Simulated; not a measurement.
## TiTe: single point with PBE+U

The system is TiTe.

```xyz
2
Lattice="0.0000 3.0501 3.0501 3.0501 0.0000 3.0501 3.0501 3.0501 0.0000" Properties=species:S:1:pos:R:3 pbc="T T T"
Ti    3.0501    3.0501    3.0501
Te    0.0000    0.0000    0.0000
```

The cell comes from a database or a generator and needn't be the stable form of this composition.

| Item | Value |
| --- | --- |
| Program | unnamed code |
| Task | single point |
| Functional | PBE |
| Potentials or basis | built-in PAW |
| Cutoff | 420 eV (not typed: the program's choice for these potentials) |
| k mesh | 8 × 8 × 8 |
| Occupations | fermi-dirac, width 0.05 eV |
| Spin | no spin polarisation |
| Hubbard terms | Ti d U = 8 eV |

```yaml
Pressure: -4.1 GPa
Band_gap_on_the_k_mesh: none (metal or under the smearing width)
```

Levels at points of the mesh, in eV from the Fermi level:
```csv
k point,band 12,band 13,band 14,band 15,band 16,band 17
"(0.00, 0.00, 0.00)",-1.52,-1.52,-0.47,-0.47,-0.47,1.17
"(0.00, 0.00, -0.50)",-2.54,-2.54,0.22,0.25,0.25,1.84
"(0.00, -0.50, -0.50)",-3.04,-3.04,-1.13,0.21,0.31,0.31
```

Eigenvalues of the final occupation matrices:
```
  site  spin  trace               eigenvalues
site 1     1   1.26  0.09 0.09 0.36 0.36 0.36
```

Wall time 2.1 s on 2 threads of Arm Neoverse V2, with other jobs on the host, peak memory 0.36 GiB.

Caveat: U without spin polarisation on a metal has little footing; the U is typed as a test and isn't derived for this compound. Spin-orbit coupling is left out, which matters for the levels of Te.
